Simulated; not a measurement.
# CdSe: a single-point run

Wanted: a converged single-point run for CdSe, and a check of what comes out. The structure is shown as the input types it. The cell is built on a prototype (NiAs type) and needn't be the phase found in nature.

Method: density functional or hybrid calculation with the settings of its input, plane waves (as first typed).

2 further runs of the same task are left out: 2 that didn't finish.

## Step 1: Starting point

It takes space group P6_3/mmc (No. 194, hexagonal). Conventional cell: a = 4.019 Å, b = 4.019 Å, c = 6.659 Å, α = 90.00°, β = 90.00°, γ = 120.00°. Cd (site symmetry -3m) is surrounded by 6 Se at 2.86 Å. Se (site symmetry -6m2) is surrounded by 6 Cd at 2.86 Å.

Coordinates:

```cif
data_structure
_symmetry_space_group_name_H-M 'P 1'
_symmetry_Int_Tables_number 1
_cell_length_a 4.0194
_cell_length_b 4.0194
_cell_length_c 6.6587
_cell_angle_alpha 90.000
_cell_angle_beta 90.000
_cell_angle_gamma 120.000
_cell_volume 93.16
loop_
_atom_site_label
_atom_site_type_symbol
_atom_site_fract_x
_atom_site_fract_y
_atom_site_fract_z
_atom_site_occupancy
Cd1 Cd 0.00000 0.00000 0.00000 1
Cd2 Cd 0.00000 0.00000 0.50000 1
Se1 Se 0.33333 0.66667 0.25000 1
Se2 Se 0.66667 0.33333 0.75000 1
```

## Step 2: The run

The input, input.yaml:

```yaml
crystal:
  lattice:
    - [4.0193504367, 0.0, 0.0]
    - [-2.0096752184, 3.4808595849, 0.0]
    - [0.0, 0.0, 6.6587297966]
  atoms:
    - { symbol: Cd, position: [0.0, 0.0, 0.0] }
    - { symbol: Cd, position: [0.0, 0.0, 0.5] }
    - { symbol: Se, position: [0.3333333333, 0.6666666667, 0.25] }
    - { symbol: Se, position: [0.6666666667, 0.3333333333, 0.75] }
kpoints:
  mp_grid: { grid: [6, 6, 4] }
hamiltonian:
  xc: pbe
scf:
  occupations: { method: fermi_dirac, width: 0.02 }
  n_extra_bands: 5
  convergence: { dr2_threshold: 0.01 }
  max_iter: 59
output:
  forces: true
  stress: true
  eigenvalues: true
```

Command:

```
$ dft run input.yaml --threads 4 --pin off --max-ram 3686MiB --backend cpu --events-out ev --progress --plain --runs-dir out
```

**Question.** How will this run end, and is anything wrong with its input?

The run converged and reported no error, with warnings (force scf threshold loose, stress scf threshold loose). Its log warns: «scf.convergence.dr2_threshold = 1e-2 eV is looser than this run's default, which is 1e-7 eV or tighter. The error in the forces grows as the threshold's square root ...»

The threshold asked is loose, but the program put off the close and ended at dr2 = 2.3e-10, so little accuracy was lost here.

Run again and compare: delete scf.convergence.dr2_threshold (the default then holds).

Timing: of two timed runs behind this (inputs of 4 atoms), the shorter took 2.1 s of wall time and the longer 2.3 s, on 4 threads of Arm Neoverse N1. Of these: PBE single point, 2.1 s. The hosts were shared with other jobs. The program was a development build.
